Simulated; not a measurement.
Relaxed sheet of SiO₂ (a trial structure of the 1H type), cell area A = 5.922 Å²:

```
CELL_PARAMETERS angstrom
2.61499 0.00000 0.00000
-1.30749 2.26464 0.00000
0.00000 0.00000 32.00000
ATOMIC_POSITIONS crystal
Si 0.00000 0.00000 0.50000
O 0.33333 0.66667 0.53395
O 0.33333 0.66667 0.46605
```

All numbers below come from DFT PBE+D3(BJ), scalar-relativistic, plane waves, PAW. Cutoff 420 eV; k points 12×12×1 on the computed 3-atom cell (Γ-centred); Gaussian smearing, width 0.02 eV; no spin polarisation. No periodic images along c.

Under biaxial strain, atoms relaxed, stress positive in compression; ΔE is the free energy at this smearing, of which the stress is the derivative:

```csv
strain (%),σxx (N/m),σyy (N/m),ΔE (meV/cell),thickness (Å)
-2,7.198,7.198,50.92,2.172
+2,-5.943,-5.943,45.93,2.176
```

**Question.** Which in-plane elastic constants follow from the stresses?

**Answer.** With εxx = εyy = ε the tension along x is (C11 + C12)ε. The central difference gives C11 + C12 = (7.198 − (-5.943))/0.04 = 328.5 N/m and C22 + C12 = 328.5 N/m. The layer modulus for a change of area, (C11 + C22 + 2C12)/4, is 164.3 N/m.

**Question.** Do the energies agree?

**Answer.** The second difference [ΔE(−ε) + ΔE(+ε)]/(A·ε²) = (50.92 + 45.93) meV/(5.922 Å² × 0.0004) × 16.02 N/m per eV/Å² = 655.0 N/m should equal C11 + C22 + 2C12 = 657.0 N/m; they differ by 0.3 %, so the two routes agree. The stress in compression and in tension differ in size because of the third-order constants.

**Question.** The unstrained thickness between the outer atoms is 2.173 Å. How does it respond?

**Answer.** d ln t/dε = (2.176 − 2.172)/(2.173 × 0.04) = +0.05: the thickness hardly responds.

**Question.** The gap on the k mesh is 3.957 eV at −2 %, 3.412 eV unstrained and 2.890 eV at +2 %. What is its slope?

**Answer.** On the stretched side -261 meV a percent, on the compressed side -272 meV a percent.

The sheet strongly resists a change of area, and the nearly constant thickness suggests why. If the Si-O bonds could keep their length by tilting, the layer would thin under tension and swell under compression. Here the strain goes largely into the bonds themselves. Probably the repulsion between the oxygens stacked directly above one another, only 2.173 Å apart, keeps the layer from thinning when stretched. The smaller stress in tension than in compression is the usual anharmonic softening of bonds as they lengthen.

The gap falls steadily from compression to tension. This fits a valence edge of mainly oxygen p character and a conduction edge with Si-O antibonding character: longer bonds weaken the overlap and lower the antibonding states. That assignment is an inference from the bonding typical of silica.

The positive layer modulus shows resistance to uniform changes of area only; it establishes neither shear stiffness nor dynamical stability, nor that this prismatic form can compete with silica built from corner-sharing tetrahedra.

Wall-clock times with 3 atoms in the input, where recorded: PBE+D3(BJ) relaxation (5 runs), 11 to 16 s each on one thread of AMD EPYC 7R43 (Zen 3); PBE+D3(BJ) cell relaxation, 29 s on one thread of Arm Neoverse N1. Launch command: `dft run input.yaml --threads 1 --pin off --max-ram 2560MiB --backend cpu --events-out ev --progress --plain --runs-dir out`. The times give a sense of scale, and aren't a controlled comparison. The hosts were shared, so the times are rough. The program was a development build.
